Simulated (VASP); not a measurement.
# Al: RPA pressure from two volumes

Al, Fm-3m (no. 225), 1 atom in the cell. PBE, RPA total energies; PAW potentials Al_GW (PBE set).

k mesh of the exchange step: 8 × 8 × 8; Volumes (share of the given one): 0.97, 1.03; Procedure: DFT and exact exchange, then all-in-one ACFDT on the same mesh.

## Input

INCAR.step1:
```
ALGO     = Normal         # electronic algorithm
EDIFF    = 1E-8           # SCF threshold, eV
ENCUT    = 350            # plane-wave cutoff, eV
GGA      = PE             # functional
ISMEAR   = 0              # smearing method
KPAR     = 8            
LASPH    = T              # aspherical terms in the spheres
LCHARG   = F              # write CHGCAR
LREAL    = F              # projectors in reciprocal space
LWAVE    = T              # write WAVECAR
PREC     = Accurate       # precision mode
SIGMA    = 0.05           # smearing width, eV
```

INCAR.step2, as INCAR.step1 but for:
```
- ALGO = Normal
- LWAVE = T
+ AEXX = 1.0
+ AGGAC = 0.0
+ ALDAC = 0.0
+ ALGO = Eigenval
+ LHFCALC = T
+ LWAVE = F
+ NELM = 1
+ PRECFOCK = Fast
```

INCAR.step3:
```
ALGO     = ACFDT          # electronic algorithm
EDIFF    = 1E-8           # SCF threshold, eV
ENCUT    = 350            # plane-wave cutoff, eV
ESF_SPLINES= T            
GGA      = PE             # functional
ISMEAR   = 0              # smearing method
LASPH    = T              # aspherical terms in the spheres
LCHARG   = F              # write CHGCAR
LREAL    = F              # projectors in reciprocal space
LWAVE    = F              # write WAVECAR
NOMEGA   = 24             # frequency points
PREC     = Accurate       # precision mode
PRECFOCK = Fast         
SIGMA    = 0.05           # smearing width, eV
```

KPOINTS:
```
Automatic mesh
0
Gamma
  8 8 8
  0 0 0
```

POSCAR.step1:
```
Al
1.0
    0.0000000000      2.0043510258      2.0043510258
    2.0043510258      0.0000000000      2.0043510258
    2.0043510258      2.0043510258      0.0000000000
Al
1
Direct
    0.0000000000      0.0000000000      0.0000000000
```

POSCAR.step4:
```
Al
1.0
    0.0000000000      2.0448538781      2.0448538781
    2.0448538781      0.0000000000      2.0448538781
    2.0448538781      2.0448538781      0.0000000000
Al
1
Direct
    0.0000000000      0.0000000000      0.0000000000
```

Commands (each step's output is kept before the next begins):
```
cat potpaw_PBE.64/Al_GW/POTCAR > POTCAR
cp INCAR.step1 INCAR
cp POSCAR.step1 POSCAR
mpirun -np 8 vasp_std > vasp.out
cp INCAR.step2 INCAR
mpirun -np 8 vasp_std > vasp.out
rm WAVECAR CHG
cp INCAR.step3 INCAR
mpirun -np 8 vasp_std > vasp.out
rm WAVECAR CHG
cp INCAR.step1 INCAR
cp POSCAR.step4 POSCAR
mpirun -np 8 vasp_std > vasp.out
cp INCAR.step2 INCAR
mpirun -np 8 vasp_std > vasp.out
rm WAVECAR CHG
cp INCAR.step3 INCAR
mpirun -np 8 vasp_std > vasp.out
```

## Result

- RPA pressure (GPa): -0.6
- Volumes (Å³/atom): 16.105, 17.101
- Energy, smaller less larger volume (meV/atom): -3.6
- Pressure with exact exchange and no correlation (GPa): 3.8
- Pressure from correlation alone (GPa): -4.3
- Pressure in PBE (GPa): -0.5

The pressure is the energy difference between the two volumes (0.97 and 1.03 of the given one) over their difference.

VASP 6.6.1 took 472 s on 8 cores (Intel Xeon 6975P-C (Granite Rapids)), a shared host.
